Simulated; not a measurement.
Input

```yaml
crystal:
  lattice:
    - [0.0, 2.6631674351, 2.6631674351]
    - [2.6631674351, 0.0, 2.6631674351]
    - [2.6631674351, 2.6631674351, 0.0]
  atoms:
    - { symbol: Os, position: [0.125, 0.125, 0.125] }
    - { symbol: Os, position: [0.875, 0.875, 0.875] }
hamiltonian:
  xc: rpbe
  pseudopotentials:
    kind: paw
    paw:
      Os: "pseudopotentials/Os.paw"
basis:
  ecutwfc: 420
  fft_grid_basis: typed
kpoints:
  mp_grid: { grid: [10, 10, 10], shift: [0, 0, 0] }
magnetization:
  spin_polarized: false
scf:
  occupations: { method: fermi_dirac, width: 0.1 }
relax:
  max_steps: 60
  f_tol: 0.01
  cell: {}
output:
  write_density: true
  write_potential: true
  elf: true
  volumetric_format: npy
```

Output

```
Engine: dft, aarch64-unknown-linux-gnu
Pseudopotentials: kind: paw
Pseudopotential: Os, paw, valence charge 16, recommended cutoff 420 eV (normal) 
Functional definition: RPBE
  parameter kappa = 0.804
  parameter beta = 0.06672455060314922
  exchange = rpbe_x(kappa = kappa, mu = beta*pi^2/3)
  correlation = pbe_c(beta = beta)
Crystal: 2 atoms, lattice volume = 37.777 Å³
Basis set: ecut = 420 eV, 725 PW (Γ), exchange–correlation on 54×54×54 points (8 copies of the dense FFT grid, shifted against one another)
Bands: 20, of which v1, the nominal top of the filled ones, is band 16 counted from 1 (15 counted from 0)
Symmetry: 48 space group operations
Space group: Fd-3m (ITA 227), of the structure as read, at distance tolerance 3.4e-5 Å
k-points: 47 of 1000
Non-local potential: Os, projectors of the file, l = 0: 3, l = 1: 2, l = 2: 2, l = 3: 1
PAW form: soft (Blöchl's): semilocal exchange-correlation on the pseudo side does not see the compensation charge
PAW frozen core: Os, regenerated for the run's functional, and the local potential with it (the file was generated under x = pbe(κ = 0.804, μ = 0.2195149727645171), c = pbe(β = 0.06672455060314922))
PAW one-centre angular grid: Os, 590 points (default); XC on 64 Gauss nodes
Initial density: superposition of atomic densities (neutral atoms: chi_scale 0, normalization atom), corrected by the library's trained network
Initial wavefunctions: pseudopotential atomic-orbital guess
Functional: x = rpbe, c = pbe(β = 0.06672455060314922)
SCF iter   1: F=—  HF=-22792.445386 eV  |F-HF|=—  |Δ(HF+E_count)|=         —  Δρ=1.19e-2  dr2=7.29e-2  ethr=1.77e-3  ⟨swp⟩=5.0  Hψ=3921  notcnv=0
SCF iter   2: F=—  HF=-22792.431152 eV  |F-HF|=—  |Δ(HF+E_count)|=   1.42e-2  Δρ=6.48e-3  dr2=2.39e-2  ethr=2.28e-4  ⟨swp⟩=1.0  Hψ=1316  notcnv=0
SCF iter   3: F=—  HF=-22792.425401 eV  |F-HF|=—  |Δ(HF+E_count)|=   5.75e-3  Δρ=1.33e-3  dr2=7.52e-4  ethr=7.46e-5  ⟨swp⟩=2.0  Hψ=1322  notcnv=0
SCF iter   4: F=—  HF=-22792.425430 eV  |F-HF|=—  |Δ(HF+E_count)|=   2.90e-5  Δρ=3.24e-4  dr2=5.85e-5  ethr=2.35e-6  ⟨swp⟩=2.2  Hψ=1390  notcnv=0
SCF iter   5: F=—  HF=-22792.425447 eV  |F-HF|=—  |Δ(HF+E_count)|=   1.78e-5  Δρ=9.49e-5  dr2=2.40e-6  ethr=1.83e-7  ⟨swp⟩=2.0  Hψ=1322  notcnv=0
SCF iter   6: F=-22792.425451 eV  HF=-22792.425451 eV  |F-HF|=2.19e-7  |Δ(HF+E_count)|=   3.60e-6  Δρ=1.95e-5  dr2=9.30e-8  ethr=3.13e-10  ⟨swp⟩=6.1  Hψ=5910  notcnv=0
SCF 1 converged in 6 iterations: F = -22792.425451 eV  dr2 = 9.30e-8
relax step   1: F+E_penalty+E_count = -22792.42545123 eV  Δ(F+E_penalty+E_count) = +0.000e0 eV  max|allowed force component| = 2.776e-17 eV/Å  Δτ_max = 0.0000 Å  P = +37.766 GPa  Ω = 37.777 Å³  (6 SCF iters, dr2 threshold 1.00e-7 eV, accepted)
...
SCF iter   7: F=-22793.013525 eV  HF=-22793.013525 eV  |F-HF|=1.09e-11  |Δ(HF+E_count)|=  7.28e-12  Δρ=6.90e-8  dr2=4.07e-12  ethr=1.00e-12  ⟨swp⟩=5.0  Hψ=3769  notcnv=0
SCF 5 converged in 7 iterations: F = -22793.013525 eV  dr2 = 4.07e-12
relax step   5: F+E_penalty+E_count = -22793.01352524 eV  Δ(F+E_penalty+E_count) = -1.972e-3 eV  max|allowed force component| = 8.327e-17 eV/Å  Δτ_max = 0.0000 Å  P = +0.033 GPa  Ω = 43.450 Å³  stress off target by 3.29e-2 GPa  SCF on the basis re-selected at this cell (its energy is not comparable with the rows above)  (7 SCF iters)
basis re-selected at this cell: Δ(F+E_penalty+E_count) = -1.972e-3 eV, ΔP = +0.032 GPa vs the last step (what re-selecting the basis moved, of the pressure what is left beyond the Pulay correction that the steps carried, after the strain that the cell walked since its last selection, with what the two solves' SCF thresholds leave and, on support functions, any second-order correction that the steps lacked; it is no measure of the basis error at this ecutwfc). This SCF's stress stands 3.29e-2 GPa from its target on what of the cell is left free (relax.cell.stress_tol is 5.00e-2 GPa) and its largest allowed force component is 8.33e-17 eV/Å (relax.f_tol is 1.00e-2 eV/Å): within both
SCF converged after 7 iterations
Free energy (F): -22793.013525 eV
Harris-Foulkes:  -22793.013525 eV  (|F-HF|=1.09e-11)
Internal energy: -22792.955200 eV  (E = F + TS)
E sigma→0 (E₀):  -22792.984362 eV
Entropy (-TS):   -0.058326 eV (-29.163 meV/atom)
Fermi energy:    15.033690 eV
--- Per-component energies (eV) ---
  E_band       = -460.474640
  E_kinetic    = 1118.951095
  E_local      = -2945.613519  (includes V_loc(G=0)·N_el)
  E_nonlocal   = -2.567574
  E_hartree    = 1174.254517
  E_xc         = -529.751003
  E_vxc        = -562.010603  (∫ρ·V_xc dr)
  E_paw        = -18049.899382  (= ΣΔE_a)
  E_vpaw       = -417.742827  (= ΣTr[D̂ρ^β])
  E_aug_tail   = -0.000126  (compensation charges beyond the density's cutoff)
  E_ewald      = -3558.281693
  E_core_change = -0.047515  (= ΣΔE_core)
  E_smearing   = -0.058326  (= −TS)
  E_closure    = 0.000000  (closes the sum)
  Σ components = -22793.013525   (vs F -22793.013525, Δ=0.00e0)
--- Forces (eV/Å), atoms counted from 1 ---
  atom   1  Os    -0.00000000    -0.00000000     0.00000000
  atom   2  Os     0.00000000     0.00000000    -0.00000000
  max |Σ_I F_I| component: 2.78e-17 eV/Å
--- Stress (GPa, compression-positive) ---
        0.032883       0.000000       0.000000
        0.000000       0.032883       0.000000
        0.000000       0.000000       0.032883
  P = ⅓ Tr σ = 0.0329 GPa (0.329 kbar)
--- Band table (eV; the first three rows and the last of 47) ---
  k-point 0: bands = ["-71.1538", "-70.8799", "-30.9085", "-30.9085", "-30.9085", "-30.0828", "-30.0828", "-30.0828", "7.5686", "10.9391", "10.9391", "11.5279", "11.5279", "11.5279", "14.5018", "14.5018", "14.5018", "17.4979", "17.4979", "26.0751"]
  k-point 1: bands = ["-71.1488", "-70.8849", "-30.9174", "-30.9174", "-30.9059", "-30.0862", "-30.0734", "-30.0734", "7.7484", "10.8384", "10.8384", "11.5035", "11.6986", "11.6986", "14.3052", "14.4752", "14.4752", "17.4813", "17.4813", "25.4255"]
  k-point 2: bands = ["-71.1349", "-70.8991", "-30.9399", "-30.9399", "-30.8994", "-30.0949", "-30.0497", "-30.0497", "8.2549", "10.7437", "10.7437", "11.4443", "11.9247", "11.9247", "13.8513", "14.4879", "14.4879", "17.4115", "17.4115", "23.2679"]
  k-point 46: bands = ["-71.0175", "-71.0175", "-31.0814", "-31.0814", "-30.5012", "-30.5012", "-29.9033", "-29.9033", "10.1900", "10.1900", "11.3515", "11.3515", "12.8111", "12.8111", "13.3143", "13.3143", "17.5470", "17.5470", "17.9283", "17.9283"]
--- Relaxed structure (4 steps of the walk, 4 accepted, 1 SCFs on fresh bases) ---
  F+E_penalty+E_count = -22793.01352524 eV   max|allowed force component| = 8.327e-17 eV/Å   (the final SCF, on the basis selected at the relaxed cell)
  cell:  # Å, volume = 43.4497 Å³
    - [-1.2029854908914434e-33, 2.790307953425029, 2.790307953425029]
    - [2.790307953425029, -5.095372032895591e-34, 2.790307953425029]
    - [2.790307953425029, 2.790307953425029, 1.98241818154844e-34]
  atoms:
    - { symbol: Os, position: [0.12499999999999999, 0.12499999999999999, 0.12499999999999999] }
    - { symbol: Os, position: [0.8749999999999999, 0.8749999999999999, 0.8749999999999999] }
```

Run time: the RPBE relaxation behind this (2 atoms in its input) took 4.9 s of wall time on 2 threads of Arm Neoverse V2. The host was shared, so the time is rough. The program was a development build.
